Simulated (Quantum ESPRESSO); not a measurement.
Crystal: TePd.

```
CELL_PARAMETERS angstrom
4.51725 0.00000 0.00000
0.00000 4.51725 0.00000
0.00000 0.00000 6.61412
ATOMIC_POSITIONS crystal
Pd 0.00000 0.00000 0.00000
Pd 0.50000 0.50000 0.00000
Te 0.50000 0.00000 0.26700
Te 0.00000 0.50000 0.73300
```

The cell was built by a generator and needn't be a form met in nature.

Program: Quantum ESPRESSO 7.5. Alike in all runs: task single point; potentials or basis unnamed-code NC SR PBE; spin collinear, ferromagnetic start; Pd d U = 2 eV; cell as given; k mesh 4 × 4 × 3; cutoff (eV) 1116; smearing gaussian 0.05 eV.

**Question.** Order these runs on this cell by their pressure, lowest first.
A. level LDA+U; form of the LDA correlation PZ81
B. level RPBE+U
C. level PW91+U

**Answer.** A (-13.0 GPa), C (-9.1 GPa), B (-7.3 GPa).

Caveats: the potentials were made for another functional, which shifts forces and pressure; the U is typed as a test and isn't derived for this compound; this functional lacks dispersion, which binds the layers, so the pressure and a relaxed spacing across them are unreliable (some runs).

Wall times with 4 atoms in the input: LDA+U single point, 2.6 min; PW91+U single point, 2.9 min; RPBE+U single point, 3.1 min. They ran on 2 MPI ranks of Arm Neoverse V2. This isn't a like-for-like benchmark. The hosts were shared with other jobs, which can slow a run.
